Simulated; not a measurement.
Here is an unrelaxed guess for Al₂GaSb₃.

```
Al Ga Sb
1.0
     4.03194    0.00000    0.00000
    -2.01597    3.49176    0.00000
     0.00000    0.00000   19.89903
Al Ga Sb
4 2 6
Direct
  0.66667 0.33333 0.16679
  0.33333 0.66667 0.00013
  0.33333 0.66667 0.33346
  0.33333 0.66667 0.66679
  0.66667 0.33333 0.50013
  0.66667 0.33333 0.83346
  0.66667 0.33333 0.29157
  0.66667 0.33333 0.62491
  0.66667 0.33333 0.95824
  0.33333 0.66667 0.12491
  0.33333 0.66667 0.45824
  0.33333 0.66667 0.79157
```

All numbers below come from DFT PBE, scalar-relativistic, plane waves, PAW. Settings: cutoff 420 eV, Γ-centred mesh 6×6×1 on the computed 12-atom cell, Gaussian smearing of 0.10 eV; no spin polarisation.

Energies over the elements count from the elements' standard structures at the same level, with no fitted energy shifts.

Problem. Estimate its pressure, forces and energy as it stands.

Solution. The pressure is 21.4 GPa (the mean over three directions, positive in compression), the largest force is 0.14 eV/Å, and the energy is +0.21 eV/atom against the elements. The shortest distance is 2.47 Å.

Problem. How much does it gain on relaxing, and where does it end?

Solution. Relaxing gains about 0.37 eV/atom in 12 ionic steps and ends at −0.160 eV/atom on the finer mesh. The symmetry stays P3m1 (No. 156). The volume per atom grows by 28.9 %, from 23.3 to 30.1 Å³. The shortest distance goes from 2.47 Å (Al–Sb and Ga–Sb) to 2.69 Å (Al–Sb). Conventional cell: a = 4.386 Å, c = 21.672 Å. Al on its first site is surrounded by 4 Sb at 2.69–2.70 Å; around Ga on its first site lie 4 Sb at 2.69–2.70 Å; Sb on its first site has 4 Al at 2.69–2.70 Å; 9 more sites not described.

The last run used a 12×12×2 mesh (in the run's order of axes) for its 12-atom cell and Gaussian smearing of 0.01 eV. Spin–orbit coupling, which can matter for Sb, is left out. The relaxation can't lower the symmetry of the start. A structure relaxed within its symmetry needn't be a true minimum.

Wall-clock times with 12 atoms in the input, where recorded: PBE single point, 24 s; PBE cell relaxation (2 runs), 4.3 to 12 min each. They ran on one thread of Intel Xeon at 2.5 GHz (Skylake/Cascade Lake). Launch command: `dft run input.yaml --threads 1 --pin off --max-ram 2560MiB --backend cpu --events-out ev --progress --plain --runs-dir out`. Each time covers all that its run computed. The hosts were shared, and the program was a development build.
